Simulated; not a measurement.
Method: DFT PBE, scalar-relativistic, plane waves, PAW. Settings: cutoff 420 eV, Γ-centred meshes spaced at most about 0.3 Å⁻¹, and about 0.25 Å⁻¹ or finer for metals (2π included), Gaussian smearing. No spin polarisation.

Each guess is relaxed in cell and atoms at zero pressure, on a coarse mesh first where it starts far from rest and then on a converged one. The steps can't lower the symmetry of the start, but it can rise. Energies are static (0 K, no zero-point motion).

Two unrelaxed guesses for Si4IrPt:

A.

```cif
data_structure
_symmetry_space_group_name_H-M 'P6/mmm'
_symmetry_Int_Tables_number 191
_cell_length_a 3.4749
_cell_length_b 3.4749
_cell_length_c 7.2235
_cell_angle_alpha 90.000
_cell_angle_beta 90.000
_cell_angle_gamma 120.000
_cell_volume 75.54
loop_
_atom_site_label
_atom_site_type_symbol
_atom_site_symmetry_multiplicity
_atom_site_Wyckoff_symbol
_atom_site_fract_x
_atom_site_fract_y
_atom_site_fract_z
_atom_site_occupancy
Si1 Si 4 h 0.33333 0.66667 0.74327 1
Ir1 Ir 1 b 0.00000 0.00000 0.50000 1
Pt1 Pt 1 a 0.00000 0.00000 0.00000 1
```

B.

```cif
data_structure
_symmetry_space_group_name_H-M 'P6/mmm'
_symmetry_Int_Tables_number 191
_cell_length_a 3.4749
_cell_length_b 3.4749
_cell_length_c 7.2235
_cell_angle_alpha 90.000
_cell_angle_beta 90.000
_cell_angle_gamma 120.000
_cell_volume 75.54
loop_
_atom_site_label
_atom_site_type_symbol
_atom_site_symmetry_multiplicity
_atom_site_Wyckoff_symbol
_atom_site_fract_x
_atom_site_fract_y
_atom_site_fract_z
_atom_site_occupancy
Si1 Si 4 h 0.33333 0.66667 0.74327 1
Ir1 Ir 1 a 0.00000 0.00000 0.00000 1
Pt1 Pt 1 b 0.00000 0.00000 0.50000 1
```

**Question.** Which guess leads to the lower structure, and by how much?

**Answer.** Both fall into one structure. A: P6/mmm at 12.6 Å³/atom → P6/mmm at 14.6 Å³/atom; B: P6/mmm at 12.6 Å³/atom → P6/mmm at 14.6 Å³/atom. Conventional cell: a = 4.253 Å, c = 5.603 Å. Si has 3 Si at 2.46 Å, 1 Si at 2.67 Å, 3 Ir at 2.80 Å, 3 Pt at 2.86 Å and 1 Si at 2.93 Å; around Ir lie 12 Si at 2.80 Å and 2 Pt at 2.80 Å; Pt has 2 Ir at 2.80 Å and 12 Si at 2.86 Å.

```xyz
6
Lattice="4.2534 0.0000 0.0000 -2.1267 3.6836 0.0000 0.0000 0.0000 5.6029" Properties=species:S:1:pos:R:3 pbc="T T T"
Si    0.0000    2.4557    4.1382
Si    0.0000    2.4557    1.4647
Si    2.1267    1.2279    4.1382
Si    2.1267    1.2279    1.4647
Ir    0.0000    0.0000    2.8014
Pt    0.0000    0.0000    0.0000
```

Ends held by symmetry can be saddle points. This end isn't the lowest form computed: that has space group Cc (No. 9) and lies 0.69 eV/atom below it. Even the lowest of the cells shown lies +0.34 eV/atom against the elements. Spin–orbit coupling, which can matter for Ir and Pt, is left out. Some types were kept out of the candidates beforehand, so the set may lack a known form.
